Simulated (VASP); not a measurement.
Crystal: SmS.

```
Sm S
1.0
     4.02146    0.00000    0.00000
    -2.01073    3.48268    0.00000
     0.00000    0.00000    3.92474
Sm S
1 1
Direct
  0.00000 0.00000 0.00000
  0.66667 0.33333 0.50000
```

Measurements of this composition are mostly on another form, of space group No. 225.

Base run:

```yaml
Program: VASP 6.6.1
Functional: r2SCAN
Potentials_or_basis: VASP PAW PBE potentials, release 64 (Sm, S)
Cutoff: 520 eV
k_mesh: 6 × 6 × 5
Occupations: gaussian, width 0.05 eV
Spin: collinear spin, ferromagnetic start
Starting_moments: "[5.0, 0.0] μB"
Hubbard_terms: Sm f U = 6 eV
```

Its results: band gap on the k mesh none (metal or under the smearing width); pressure -6.6 GPa; net moment 6.00 μB per cell; site moments Sm +5.32; S -0.07 μB.

**Question.** After a change of settings the same cell gave: band gap on the k mesh none (metal or under the smearing width); pressure -6.1 GPa; net moment 5.99 μB per cell; site moments Sm +5.59; S -0.07 μB. Which change was it?
A. functional from r2SCAN to PBEsol; hubbard terms from Sm f U = 6 eV to Sm f U = 2 eV
B. hubbard terms from Sm f U = 6 eV to Sm f U = 3 eV; further incar settings from ALGO = Normal; EDIFF = 1e-06; NBANDS = 22 to ALGO = Normal; EDIFF = 1e-06
C. spin from collinear spin, ferromagnetic start to collinear spin, random start; moments at the start from [5.0, 0.0] to [4.9, 0.0]

**Answer.** A.

Caveats: the magnetic or orbital state may not be the lowest; the PAW data sets were made with another functional, which shifts forces and pressure a little; spin-orbit coupling is left out, which moves the levels of the heavy elements.

Wall times with 2 atoms in the input: PBEsol+U single point, 42 s; r2SCAN+U single point (4 runs), 2.3 to 4.5 min each. They ran on one MPI rank of Intel Xeon 6975P-C (Granite Rapids). Launch command: `mpirun -np 1 vasp_std > vasp.out`. Each time covers all that its run computed. The hosts were shared, so the times are rough.
